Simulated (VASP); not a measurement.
# SiC: excited state by fixed occupations

SiC, defect, 62 atoms in the cell. PBE, excited states by fixed occupations; PAW potentials Si, C (PBE set).

Electron moved: highest filled to lowest empty minority-spin level, shared evenly among levels of one energy; Spin moment (muB): 2.

## Input

INCAR.step1:
```
SYSTEM = SiC
PREC     = Accurate       ! precision mode
ENCUT    = 450            ! plane-wave cutoff, eV
EDIFF    = 1E-6           ! SCF threshold, eV
NELM     = 200            ! most SCF steps
ALGO     = Normal         ! electronic algorithm
ISMEAR   = 0              ! smearing method
SIGMA    = 0.01           ! smearing width, eV
LREAL    = Auto         
LASPH    = .True.         ! aspherical terms in the spheres
LMAXMIX  = 4              ! l up to which the mixer works
LORBIT   = 11             ! projections on sites
LWAVE    = .True.         ! write WAVECAR
LCHARG   = .False.        ! write CHGCAR
GGA      = PE             ! functional
ISYM     = 0            
ISPIN    = 2              ! spin polarisation
MAGMOM   = 0.0323 0.0323 0.0323 0.0323 0.0323 0.0323 0.0323 0.0323 0.0323 0.0323 0.0323 0.0323 0.0323 0.0323 0.0323 0.0323 0.0323 0.0323 0.0323 0.0323 0.0323 0.0323 0.0323 0.0323 0.0323 0.0323 0.0323 0.0323 0.0323 0.0323 0.0323 0.0323 0.0323 0.0323 0.0323 0.0323 0.0323 0.0323 0.0323 0.0323 0.0323 0.0323 0.0323 0.0323 0.0323 0.0323 0.0323 0.0323 0.0323 0.0323 0.0323 0.0323 0.0323 0.0323 0.0323 0.0323 0.0323 0.0323 0.0323 0.0323 0.0323 0.0323 ! initial moments
NBANDS   = 148            ! bands
IBRION   = 2              ! ionic algorithm
NSW      = 80             ! ionic steps
EDIFFG   = -0.01          ! ionic threshold
NUPDOWN  = 2              ! fixed moment
```

INCAR.step2, as INCAR.step1 but for:
```
- EDIFF = 1E-6
- ALGO = Normal
- ISMEAR = 0
- NBANDS = 148
- IBRION = 2
- NSW = 80
- EDIFFG = -0.01
- NUPDOWN = 2
+ EDIFF = 1E-5
+ ALGO = All
+ ISMEAR = -2
+ NBANDS = 152
+ ISTART = 1
+ LDIAG = .False.
+ FERWE = 125*1 27*0
+ FERDO = 122*1 1*0 2*0.5 27*0
```

INCAR.step3, as INCAR.step2 but for:
```
+ IBRION = 2
+ NSW = 40
+ EDIFFG = -0.03
+ POTIM = 0.2
```

INCAR.step4, as INCAR.step3 but for:
```
- EDIFF = 1E-5
- ALGO = All
- ISMEAR = -2
- LWAVE = .True.
- NBANDS = 152
- ISTART = 1
- LDIAG = .False.
- IBRION = 2
- NSW = 40
- EDIFFG = -0.03
- POTIM = 0.2
- FERWE = 125*1 27*0
- FERDO = 122*1 1*0 2*0.5 27*0
+ EDIFF = 1E-6
+ ALGO = Normal
+ ISMEAR = 0
+ LWAVE = .False.
+ NBANDS = 148
+ NUPDOWN = 2
```

KPOINTS:
```
k-points
0
Gamma
  1 1 1
```

POSCAR.step1:
```
SiC
1.0
    8.7600000000      0.0000000000      0.0000000000
    0.0000000000      8.7600000000      0.0000000000
    0.0000000000      0.0000000000      8.7600000000
Si C
31 31
Direct
    0.0000014000      0.2503410300      0.2496870600
    0.2489833400     -0.0005190300      0.2488679800
    0.2500686600      0.2515299300     -0.0005618800
   -0.0007083000      0.0005591800      0.5004074100
    0.0001203400      0.2489378200      0.7499666100
    0.2507937300     -0.0015344900      0.7494776100
    0.2478296500      0.2485279200      0.4978975600
   -0.0002683700      0.4985531400      0.0003096600
    0.0001789400      0.7497866100      0.2471269900
    0.2493850500      0.4999446300      0.2501293500
    0.2482532700      0.7494546200     -0.0011170300
   -0.0009233300      0.5012110700      0.4990781600
   -0.0000371300      0.7510095800      0.7493337900
    0.2498724900      0.5001261000      0.7500728100
    0.2486015300      0.7500869200      0.5015511700
    0.4982338500      0.0009810300      0.0001362500
    0.4992677300      0.2522835800      0.2508701600
    0.7486309500      0.0000850600      0.2506583200
    0.7497845000      0.2507795800     -0.0000759300
    0.5007617000      0.0016421500      0.4992287000
    0.5002318900      0.2494711100      0.7501452800
    0.7486447600     -0.0006613000      0.7497760300
    0.7510259900      0.2513073300      0.4984891200
    0.4990928700      0.5007384700     -0.0022744500
    0.4994712700      0.7498889400      0.2514349500
    0.7507869900      0.4996264700      0.2495792500
    0.7497143900      0.7517391900     -0.0004886100
    0.4996533300      0.5004025000      0.4998621300
    0.4997747900      0.7487282300      0.7499868500
    0.7494936300      0.5013312000      0.7507455300
    0.7499724400      0.7507629900      0.4996120200
    0.1262010600      0.1249938400      0.1256659600
    0.1235263800      0.3753957500      0.3730728300
    0.3726765700      0.1246524200      0.3739726900
    0.3751872700      0.3775625100      0.1240505400
    0.1242877400      0.1252344800      0.6255628000
    0.1247986200      0.3747649200      0.8758019000
    0.3755935000      0.1238200000      0.8749096100
    0.3750402800      0.3737962500      0.6252966200
    0.1240206000      0.6261096700      0.1252200300
    0.1251019500      0.8743253100      0.3748646000
    0.3727194700      0.6237084400      0.3754142000
    0.3725701300      0.8759664500      0.1230067400
    0.1258638600      0.6240348200      0.6258892600
    0.3751494900      0.6232456200      0.8764259700
    0.3766457800      0.8749248800      0.6246873100
    0.6248175000      0.1238868100      0.1262540900
    0.6243802600      0.3749415600      0.3740944100
    0.8742853000      0.1235414100      0.3764350100
    0.8748241000      0.3761026500      0.1250152100
    0.6242073000      0.1246270700      0.6243604700
    0.6250090900      0.3745716100      0.8746576200
    0.8734262800      0.1240789400      0.8768881900
    0.8742337500      0.3737967000      0.6253850800
    0.6266064800      0.6233401500      0.1247619600
    0.6242784800      0.8729897000      0.3758389600
    0.8749732400      0.6250815500      0.3741412000
    0.8755191600      0.8743843600      0.1248368700
    0.6237348600      0.6236117500      0.6265245800
    0.6244211100      0.8753329700      0.8749614300
    0.8744964100      0.6244201400      0.8757192700
    0.8746554000      0.8748271200      0.6250253700
```

Commands (each step's output is kept before the next begins):
```
cat potpaw_PBE.64/Si/POTCAR potpaw_PBE.64/C/POTCAR > POTCAR
cp INCAR.step1 INCAR
cp POSCAR.step1 POSCAR
mpirun -np 8 vasp_gam > vasp.out
cp CONTCAR POSCAR
cp INCAR.step2 INCAR
mpirun -np 8 vasp_gam > vasp.out
cp INCAR.step3 INCAR
mpirun -np 8 vasp_gam > vasp.out
cp CONTCAR POSCAR
rm WAVECAR CHG
cp INCAR.step4 INCAR
mpirun -np 8 vasp_gam > vasp.out
```

## Result

- Vertical excitation (eV): 1.39
- Zero-phonon line (eV): 1.34
- Vertical emission (eV): 1.29

Limits: The levels moved can belong to the host crystal rather than to the defect; other total spins weren't compared; the defect repeats every 8.8 Å, so neighbours still act on it; the other spin has levels only 1.0 eV apart, so lower excitations exist.

VASP 6.6.1 took 1311 s on 8 cores (Intel Xeon Platinum 8259CL @ 2.50GHz (Skylake/Cascade Lake)), a shared host.
